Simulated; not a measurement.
TlF (CsCl type), relaxed with r2SCAN, was run under altered settings. All numbers are computed, without spin polarisation but where a row says otherwise.

```yaml
crystal:
  lattice:
    - [3.36008, 0.00000, 0.00000]
    - [0.00000, 3.36008, 0.00000]
    - [0.00000, 0.00000, 3.36008]
  atoms:
    - { symbol: Tl, position: [0.00000, 0.00000, 0.00000] }
    - { symbol: F, position: [0.50000, 0.50000, 0.50000] }
```

The base run's other keys:
```yaml
kpoints:
  mp_grid: { grid: [6, 6, 6] }
hamiltonian:
  xc: r2scan
scf:
  occupations: { method: fixed }
  n_extra_bands: 4
```

It takes 6 iterations with 949 plane waves at 500 eV and 20 k points, and leaves a mean stress of +0.01 GPa. The gap over this mesh is 1.725 eV. It ran on 4 threads of Arm Neoverse N1, on a shared host.

Outcomes, with energy and stress as changes against the base:
```
                           setting            outcome  ΔF (meV/atom)  Δ mean stress (GPa)  gap on the mesh (eV)  iterations  wall time
   kpoints.mp_grid.grid: [2, 2, 2]          converged           +344                +8.39                 1.701           7        1 s
                  basis.xc_grid: 1          converged           -0.5                +0.04                 1.727           6      1.3 s
                basis.ecutwfc: 750          converged           -3.2                 0.00                 1.725           7        2 s
                basis.ecutwfc: 200  converged, warned          +7841                +6.86                 2.197           7     0.78 s
   scf.occupations: gaussian 0.001          converged            0.0                 0.00                 1.725           6      1.4 s
              scf.n_extra_bands: 1          converged            0.0                 0.00                 1.725           6      1.4 s
  scf.occupations: fermi_dirac 0.5          converged          -11.5                -0.05                 1.716           7      1.5 s
      hamiltonian.dispersion: d3bj  converged, warned            -91                -0.78                 1.725           6      1.4 s
            basis.ecutrho_ratio: 8          converged            0.0                 0.00                 1.725           6      1.8 s
  scf.occupations: fermi_dirac 0.2          converged           -0.1                -0.01                 1.725           6      1.4 s
                basis.ecutwfc: 350  converged, warned            +49                +0.01                 1.723           7      1.1 s
 scf.mixing.preconditioner: kerker          converged            0.0                 0.00                 1.725           7      1.5 s
scf.convergence.dr2_threshold: 0.0            refused              –                    –                     –           –     0.03 s
```
A dash marks a value that wasn't obtained or can't be compared. Stress is positive in compression. The base took 1.8 s.

- kpoints.mp_grid.grid: [2, 2, 2]. The free energy moves by +344 meV an atom, the mean stress by +8.39 GPa and the gap on the mesh by -0.024 eV (to 1.701). The mesh is too coarse.
- basis.ecutwfc: 200. 251 plane waves in place of 949. The free energy moves by +7841 meV an atom, the mean stress by +6.86 GPa and the gap on the mesh by +0.472 eV (to 2.197). The basis is too small: these are errors of the cutoff. Warned: cutoff below recommended.
- hamiltonian.dispersion: d3bj. The free energy moves by -91 meV an atom, the mean stress by -0.78 GPa and the gap on the mesh by 0.000 eV (to 1.725). A pairwise correction adds to energy, forces and stress and leaves the bands alone. Warned: dispersion damping borrowed.
- basis.ecutwfc: 350. 587 plane waves in place of 949. The free energy moves by +49 meV an atom, the mean stress by +0.01 GPa and the gap on the mesh by -0.002 eV (to 1.723). The basis is too small: these are errors of the cutoff. Warned: cutoff below recommended.
- scf.convergence.dr2_threshold: 0.0. The program doesn't start. Error: invalid value for `scf.convergence.dr2_threshold`: must be finite and > 0; got 0 eV

Within 1 meV an atom, 0.1 GPa and 0.005 eV of the base stay: basis.xc_grid: 1; scf.occupations: gaussian 0.001; scf.n_extra_bands: 1; basis.ecutrho_ratio: 8; scf.occupations: fermi_dirac 0.2; scf.mixing.preconditioner: kerker.

Spin-orbit coupling is left out; in compounds of Pb, Bi, Tl or Hg it can lower a gap by up to about 1 eV, split its edges or invert the bands.
